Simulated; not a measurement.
Structure: SnSe₂ built on the anatase prototype, at its r2SCAN minimum. The symmetry is I4_1/amd (No. 141, tetragonal); a = 5.629 Å, c = 11.023 Å in the conventional setting, 29.10 Å³ an atom. Sn has 6 Se at 2.54–2.82 Å; Se has 3 Sn at 2.54–2.82 Å.

```
Sn Se
1.0
    -2.81440    2.81440    5.51128
     2.81440   -2.81440    5.51128
     2.81440    2.81440   -5.51128
Sn Se
2 4
Cartesian
  0.0000 2.8144 2.7556
  0.0000 0.0000 0.0000
  0.0000 2.8144 0.2136
  0.0000 0.0000 8.4805
  0.0000 0.0000 2.5421
  0.0000 2.8144 5.2977
```

4 runs of the program on this cell differ in the functional (and in the settings that go with it). Levels are in eV from each run's valence top; v1 is the last filled band, c1 the first empty one.

Run A, mean stress -2.0 GPa (compression positive):
```tsv
point	v5	v3	v1	c1	c2	c3
Γ	-1.57	-0.86	-0.18	0.21	0.94	4.90
X	-1.39	-0.68	-0.14	1.53	1.53	2.25
P	-1.37	-1.21	-0.01	1.67	1.67	2.16
N	-1.13	-0.86	-0.82	1.19	1.40	2.51
M	-2.66	-0.86	-0.45	0.17	0.17	5.19
S	-1.20	-0.67	-0.50	0.53	1.19	2.34
```

Run B, mean stress -0.4 GPa (compression positive):
```tsv
point	v5	v3	v1	c1	c2	c3
Γ	-1.47	-0.98	-0.19	1.06	1.87	5.83
X	-1.35	-0.56	-0.17	2.50	2.50	3.17
P	-1.25	-1.19	-0.01	2.65	2.65	3.10
N	-1.15	-0.95	-0.74	2.13	2.37	3.51
M	-2.73	-0.96	-0.55	1.02	1.02	6.19
S	-1.30	-0.78	-0.47	1.41	2.13	3.32
```

Run C, mean stress -0.5 GPa (compression positive):
```tsv
point	v5	v3	v1	c1	c2	c3
Γ	-1.46	-1.02	-0.19	1.67	2.58	6.53
X	-1.34	-0.55	-0.18	3.17	3.17	3.83
P	-1.26	-1.18	-0.01	3.33	3.33	3.76
N	-1.19	-0.98	-0.72	2.82	3.06	4.19
M	-2.77	-0.99	-0.58	1.70	1.70	6.89
S	-1.35	-0.80	-0.44	2.06	2.82	3.98
```

Run D, mean stress 0.0 GPa (compression positive):
```tsv
point	v5	v3	v1	c1	c2	c3
Γ	-1.59	-0.87	-0.20	0.61	1.26	5.49
X	-1.42	-0.67	-0.13	1.98	1.98	2.76
P	-1.33	-1.25	-0.01	2.12	2.12	2.67
N	-1.12	-0.86	-0.84	1.56	1.81	3.05
M	-2.71	-0.88	-0.47	0.49	0.49	5.78
S	-1.18	-0.69	-0.52	0.88	1.57	2.86
```

Question: Match the runs to LDA, r2SCAN, HSE06, PBE0.

Answer: A is LDA, B is HSE06, C is PBE0, D is r2SCAN. In order of the gap: LDA 0.16, r2SCAN 0.48, HSE06 1.01, PBE0 1.67 eV. The stress vanishes for r2SCAN, which relaxed the cell.

Simulation only: spin-unpolarised, and no claim that this is the phase found in nature.

Spin-orbit coupling is left out, which matters wherever the heavy atoms make up the band edges.

The program warns that its thresholds are loose for a hybrid's stress.

Wall time of the runs with 6 atoms in the input: LDA single point, 6.8 s on 2 threads; PBE band structure, 11 s on 2 threads; r2SCAN single point, 15 s on 2 threads; PBE relaxation, 46 s on 2 threads; r2SCAN relaxation, 60 s on 2 threads; PBE0 single point, 62 s on one NVIDIA H100 GPU, with 2 threads; HSE06 single point, 68 s on one NVIDIA H100 GPU, with 2 threads. They ran on 2 threads of AMD EPYC 7R13 (Zen 3), plus one NVIDIA H100 GPU for 2 of the runs. This isn't a like-for-like benchmark. The hosts were shared, and the program was a development build.
